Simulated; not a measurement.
## Two states of CoF₂

```yaml
crystal:
  lattice:
    - [4.74229, 0.00000, 0.00000]
    - [0.00000, 4.74229, 0.00000]
    - [0.00000, 0.00000, 3.11735]
  atoms:
    - { symbol: Co, position: [0.00000, 0.00000, 0.00000] }
    - { symbol: Co, position: [0.50000, 0.50000, 0.50000] }
    - { symbol: F, position: [0.30400, 0.30400, 0.00000] }
    - { symbol: F, position: [0.69600, 0.69600, 0.00000] }
    - { symbol: F, position: [0.80400, 0.19600, 0.50000] }
    - { symbol: F, position: [0.19600, 0.80400, 0.50000] }
```

The numbers come from plane-wave PAW DFT: PBE, with U_eff = 3.91 eV on Co d (all-electron-ortho-atomic projectors), 420 eV, 4×4×6 Γ-centred k points, fermi-dirac occupations (width 0.072 eV). Nothing was relaxed.

State A: Co1 up, Co2 down (collinear spin). State B: Co1 down, Co2 down (collinear spin).

Problem. Compare the two self-consistent states.

Solution. State A is lower by 6.7 meV an atom at zero smearing.

```
state  free energy (meV/atom)  largest moment in a small sphere (μB)  net moment (μB/cell)  gap on mesh (eV)  pressure (GPa)  largest force (eV/Å)
    A                     0.0                                   2.61                  0.00              3.83             6.3                  0.13
    B                     6.7                                   2.63                  6.00              3.76             6.6                  0.12
```

Origin: a known structure type with other elements, at an estimated volume, so it need not be a known compound. Caveats: gaps of Fe, Co and Ni magnets come out low on these datasets.

Run times: of two timed runs behind this (inputs of 6 atoms), the shorter took 63 s of wall time and the longer 80 s, on 2 threads (processor not recorded). The program was a development build.
